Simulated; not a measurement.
La2Ni5B4, a slab in vacuum

```
CELL_PARAMETERS angstrom
5.56879 0.00000 0.00000
2.81694 -5.85464 0.00000
0.00000 0.00000 17.27222
ATOMIC_POSITIONS crystal
Ni 0.22621 0.88032 0.04271
Ni 0.56614 0.24379 0.16359
Ni 0.06346 0.27337 0.16566
Ni 0.75264 0.88055 0.05155
La 0.56110 0.77649 0.20120
La 0.77661 0.33214 0.01156
B 0.90685 0.94964 0.13691
B 0.34737 0.20307 0.07499
B 0.75500 0.31362 0.27053
B 0.93515 0.99808 0.23310
Ni 0.14951 0.56070 0.10425
```

Level: r2SCAN, no spin polarisation; 500 eV; 4×3×1 Γ-centred mesh; methfessel-paxton occupations (width 0.0531 eV); the program, fixed geometry.

Question: Where is the largest force?

Answer: The largest is on B9: 3.86 eV/Å, components (0.32, 2.71, -2.74). It makes 26° with the line to a nearest neighbour, B10 at 1.96 Å, pointing towards it.

Question: What is the formation energy?

Answer: 0.54 eV an atom against the elements' usual phases (free molecules for gases, crystals otherwise, with no correction for O₂ or N₂), so at this geometry it isn't bound against them. Relaxing would lower it.

Question: Is there a gap?

Answer: It is a metal on this mesh, though the bands barely overlap, with about 7.4 states/eV a cell as the mean within 0.25 eV of the Fermi level, mostly Ni d (44 %), B p (23 %) and La d (16 %).

Question: How is the charge shared?

Answer: Bader charges in e: La +1.55 to +1.73, Ni -0.44 to -0.14, B -0.63 to -0.35. In the mean La gives up most and B takes most.

Origin: a slab in vacuum, so it need not be a known compound. Caveats: the exchange-correlation potential is rough where the density is thin; no spin polarisation, so a magnetic state may lie lower; the k mesh is coarse if the cell is a metal; atoms or cell far from equilibrium; stress is the mean over slab and vacuum; f levels without a U or exact exchange are poorly placed.

Timing: the run behind this (11 atoms in its input) needed 2 min of wall time on 4 threads (processor not recorded). The program was a development build.
